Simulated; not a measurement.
GdAl2, a cell with some sites substituted

```
Gd Al
1.0
    -0.05726    4.25771    4.07237
     4.08153   -0.03197    4.04708
     3.97264    4.12353    0.07692
Gd Al
2 4
Cartesian
  0.6955 1.2592 1.1074
  7.0822 7.4436 6.9663
  3.7528 4.1455 3.9363
  3.5820 1.7381 1.9240
  1.7744 2.3486 3.8437
  5.7944 3.9055 5.6085
```

The numbers come from plane-wave PAW DFT: r2SCAN, spin-orbit coupling, 500 eV, 4×4×4 (shifted by 0, 0.5, 0 steps) k points, fermi-dirac occupations (width 0.1 eV). Nothing was relaxed.

Magnetic state (reached from a saved solution, and it need not be the lowest): Gd1 along (0.69, 0.72, 0.01), Gd2 along (0.69, 0.72, 0.01).

Question: What does the stress say?

Answer: The pressure is -2.1 GPa (compression positive), so with the atoms held at these fractions the cell would first shrink; the forces are large, so a full relaxation may end otherwise. The principal stresses -5.4, -2.2, 1.2 GPa differ, so its shape would change too.

Question: What happens at the Fermi level?

Answer: It is a metal, with about 2.8 states/eV a cell as the mean within 0.25 eV of the Fermi level, mostly Gd d (51 %) and Al p (34 %).

Question: How large are the moments?

Answer: Gd1 6.90, Gd2 6.90 μB of spin moment in small spheres round the atoms, which read low; net size 15.18 μB a cell.

Question: Where is the largest force?

Answer: The largest is on Gd2: 2.05 eV/Å, components (-1.66, -0.98, 0.69). It makes 132° with the line to a nearest neighbour, Al4 at 2.85 Å.

Origin: a cell with some sites substituted, so it need not be a known compound. Caveats: the k mesh is coarse if the cell is a metal; atoms or cell far from equilibrium; f shells without a U or exact exchange are poorly placed.

Cost: the run behind this (6 atoms in its input) needed 8.7 min of wall time on 2 threads (processor not recorded). The program was a development build.
